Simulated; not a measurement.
Level of theory: DFT PBE, scalar-relativistic, plane waves, PAW. All cells share a 420 eV cutoff and Γ-centred k meshes spaced at most about 0.3 Å⁻¹ (about 0.25 or finer for metals, 2π included). Spin is collinear in cells that carry moments; the others ran without spin or lost their moments.

All energies are static (0 K, no zero-point motion).

Question: Order these relaxed structures of Sc₃W by energy, lowest first, with the energy over the lowest of them.
A. (parallel moments up to 0.3 μB) Space group P-6m2 (No. 187), hexagonal, a = 3.095 Å, c = 10.221 Å. Sc on a site of symmetry 3m is surrounded by 3 W at 2.95 Å, 6 Sc at 3.10 Å and 3 Sc at 3.29 Å; Sc on a site of symmetry -6m2 has 6 Sc at 3.10 Å and 6 Sc at 3.29 Å; W has 6 Sc at 2.95 Å and 6 W at 3.10 Å.
B. (no moments) Space group P6_3/mmc (No. 194), hexagonal, a = 6.227 Å, c = 4.940 Å. Sc has 4 W at 3.03–3.11 Å and 8 Sc at 3.04–3.18 Å; W is surrounded by 12 Sc at 3.03–3.11 Å.
C. (no moments) Space group Pm-3m (No. 221), cubic, a = 4.361 Å. Sc has 4 W at 3.08 Å and 8 Sc at 3.08 Å; around W lie 12 Sc at 3.08 Å.

Answer: B (0 meV/atom), C (56 meV/atom), A (82 meV/atom). Forms: B Ni3Sn (D0_19) type, P6_3/mmc; C Cu3Au (L1_2) type, Pm-3m; A P-6m2. Counting all near atoms (those within 1.25 times the shortest distance at each site): B has Sc 12, W 12; C has Sc 12, W 12; A has Sc 12, W 12. All come from invented guesses. Even the lowest of the cells shown lies +0.20 eV/atom against the elements.

The k mesh leaves some 4 meV/atom of noise in the energy of each metallic cell. These runs have no spin–orbit coupling, which can matter for W. Another magnetic order may lie lower. Cells relaxed within their symmetry can be saddle points. Some types were kept out of the candidates beforehand, so the set may lack a known form.
